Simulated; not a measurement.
Input

```yaml
crystal:
  lattice:
    - [-1.8408856412, 1.5122729733, 1.3496421506]
    - [1.5122729733, -1.8408856412, 1.3496421506]
    - [3.405040912, 3.405040912, -1.9514968537]
  atoms:
    - { symbol: Re, position: [0.9582650556, 0.0417349444, 0.0] }
    - { symbol: Re, position: [0.7917349444, 0.2082650556, 0.5] }
hamiltonian:
  xc: lda
  pseudopotentials:
    kind: paw
    paw:
      Re: "pseudopotentials/Re.paw"
basis:
  ecutwfc: 420
  fft_grid_basis: typed
kpoints:
  mp_grid: { grid: [24, 24, 12], shift: [0, 0, 0] }
magnetization:
  spin_polarized: false
scf:
  occupations: { method: fermi_dirac, width: 0.1 }
```

Output

```
Warning: the record states the generating functional pbe (its physics header spells it `PBE`), which answers neither for hamiltonian.xc's functional nor for the lda family's — results may be inconsistent (PPs are generated against a specific XC)
Engine: dft, x86_64-unknown-linux-gnu
Pseudopotentials: kind: paw
Pseudopotential: Re, paw, valence charge 15, recommended cutoff 420 eV (normal) 
Functional definition: SPW92
  exchange = slater_x
  correlation = pw_c
Crystal: 2 atoms, lattice volume = 28.669 Å³
Basis set: ecut = 420 eV, 573 PW (Γ)
Bands: 19, of which v1, the nominal top of the filled ones, is band 15 counted from 1 (14 counted from 0)
Symmetry: 4 space group operations
Space group: C2/c (ITA 15), of the structure as read, at distance tolerance 3.1e-5 Å
k-points: 1814 of 6912
Non-local potential: Re, projectors of the file, l = 0: 3, l = 1: 2, l = 2: 2, l = 3: 1
PAW form: soft (Blöchl's): semilocal exchange-correlation on the pseudo side does not see the compensation charge
PAW frozen core: Re, regenerated for the run's functional, and the local potential with it (the file was generated under x = pbe(κ = 0.804, μ = 0.2195149727645171), c = pbe(β = 0.06672455060314922))
PAW one-centre angular grid: Re, 590 points (default); XC on 64 Gauss nodes
Initial density: superposition of atomic densities (neutral atoms: chi_scale 0, normalization atom), corrected by the library's trained network
Initial wavefunctions: pseudopotential atomic-orbital guess
Functional: x = slater, c = lda
SCF iter   1: F=—  HF=-21215.328815 eV  |F-HF|=—  |Δ(HF+E_count)|=         —  Δρ=1.02e-2  dr2=1.36e-2  ethr=1.77e-3  ⟨swp⟩=5.3  Hψ=156222  notcnv=0
SCF iter   2: F=—  HF=-21215.327776 eV  |F-HF|=—  |Δ(HF+E_count)|=   1.04e-3  Δρ=6.03e-3  dr2=4.95e-3  ethr=4.54e-5  ⟨swp⟩=1.2  Hψ=50196  notcnv=0
SCF iter   3: F=—  HF=-21215.326978 eV  |F-HF|=—  |Δ(HF+E_count)|=   7.98e-4  Δρ=3.09e-4  dr2=1.13e-5  ethr=1.65e-5  ⟨swp⟩=2.0  Hψ=45979  notcnv=0
SCF iter   4: F=—  HF=-21215.326975 eV  |F-HF|=—  |Δ(HF+E_count)|=   2.61e-6  Δρ=8.58e-5  dr2=1.41e-6  ethr=3.77e-8  ⟨swp⟩=2.0  Hψ=57587  notcnv=0
iter 5 did not close the SCF: its close was put off for the readings that it lacked (scf_convergence_deferred on its scf_iter line)
SCF iter   5: F=-21215.326975 eV  HF=-21215.326975 eV  |F-HF|=5.03e-9  |Δ(HF+E_count)|=   6.22e-7  Δρ=1.57e-5  dr2=2.17e-8  ethr=4.70e-9  ⟨swp⟩=3.0  Hψ=65563  notcnv=0
SCF iter   6: F=-21215.326975 eV  HF=-21215.326975 eV  |F-HF|=6.55e-11  |Δ(HF+E_count)|=   3.10e-9  Δρ=2.19e-6  dr2=5.56e-10  ethr=7.23e-11  ⟨swp⟩=1.0  Hψ=101351  notcnv=0
SCF 1 converged in 6 iterations: F = -21215.326975 eV  dr2 = 5.56e-10
SCF converged after 6 iterations
Free energy (F): -21215.326975 eV
Harris-Foulkes:  -21215.326975 eV  (|F-HF|=6.55e-11)
Internal energy: -21215.274018 eV  (E = F + TS)
E sigma→0 (E₀):  -21215.300496 eV
Entropy (-TS):   -0.052957 eV (-26.479 meV/atom)
Fermi energy:    24.362974 eV
--- Per-component energies (eV) ---
  E_band       = -132.292303
  E_kinetic    = 1087.556603
  E_local      = -1485.357019  (includes V_loc(G=0)·N_el)
  E_nonlocal   = 107.881903
  E_hartree    = 533.219552
  E_xc         = -803.422410
  E_vxc        = -611.507167  (∫ρ·V_xc dr)
  E_paw        = -16803.822383  (= ΣΔE_a)
  E_vpaw       = -297.306282  (= ΣTr[D̂ρ^β])
  E_aug_tail   = -0.000160  (compensation charges beyond the density's cutoff)
  E_ewald      = -3851.968256
  E_core_change = 0.638152  (= ΣΔE_core)
  E_smearing   = -0.052957  (= −TS)
  E_closure    = 0.000000  (closes the sum)
  Σ components = -21215.326975   (vs F -21215.326975, Δ=0.00e0)
```

Time and hardware: the run behind this (2 atoms in its input) took 8 s on 2 threads of AMD EPYC 9R45 (Zen 5). The host was shared, and the program was a development build.
